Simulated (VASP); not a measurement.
# CdSe: density of states

CdSe, P6_3mc (no. 186), 4 atoms in the cell. PBEsol; PAW potentials Cd, Se (PBE set).

What the run is for: density of states.

## Input

INCAR.step1:
```
SYSTEM = CdSe
GGA      = PS             ! functional
ISMEAR   = 0              ! smearing method
SIGMA    = 0.03           ! smearing width, eV
LWAVE    = .FALSE.        ! write WAVECAR
LCHARG   = .TRUE.         ! write CHGCAR
NBANDS   = 38             ! bands
PREC     = Accurate       ! precision mode
LASPH    = .TRUE.         ! aspherical terms in the spheres
LREAL    = .FALSE.        ! projectors in reciprocal space
ALGO     = Normal         ! electronic algorithm
EDIFF    = 1E-6           ! SCF threshold, eV
NELM     = 120            ! most SCF steps
GGA_COMPAT= .FALSE.      
ENCUT    = 550            ! plane-wave cutoff, eV
EFERMI   = MIDGAP       
KPAR     = 2             
```

INCAR.step2, as INCAR.step1 but for:
```
- ISMEAR = 0
- SIGMA = 0.03
- LCHARG = .TRUE.
+ ISMEAR = -5
+ LCHARG = .FALSE.
+ NEDOS = 4001
+ LORBIT = 11
+ EMIN = -12.9024
+ EMAX = 9.0976
+ ICHARG = 11
```

KPOINTS.step1:
```
k-points
0
Gamma
  6 6 3
```

KPOINTS.step2:
```
Automatic mesh
0
Gamma
  17 17 9
  0 0 0
```

POSCAR:
```
CdSe
1.0
    4.3000000000      0.0000000000      0.0000000000
   -2.1500000000      3.7239092363      0.0000000000
    0.0000000000      0.0000000000      7.0200000000
Cd Se
2 2
Direct
    0.6666666667      0.3333333333      0.5000000000
    0.3333333333      0.6666666667      0.0000000000
    0.6666666667      0.3333333333      0.8850000000
    0.3333333333      0.6666666667      0.3850000000
```

Commands (each step's output is kept before the next begins):
```
cat potpaw_PBE.64/Cd/POTCAR potpaw_PBE.64/Se/POTCAR > POTCAR
cp INCAR.step1 INCAR
cp KPOINTS.step1 KPOINTS
mpirun -np 2 vasp_std > vasp.out
cp INCAR.step2 INCAR
cp KPOINTS.step2 KPOINTS
mpirun -np 2 vasp_std > vasp.out
```

## Result

- Gap on the mesh (eV): 0.579
- Fermi level (eV): 1.098

VASP 6.6.1 took 95 s on 2 cores (Intel Xeon 6975P-C (Granite Rapids)), a shared host.
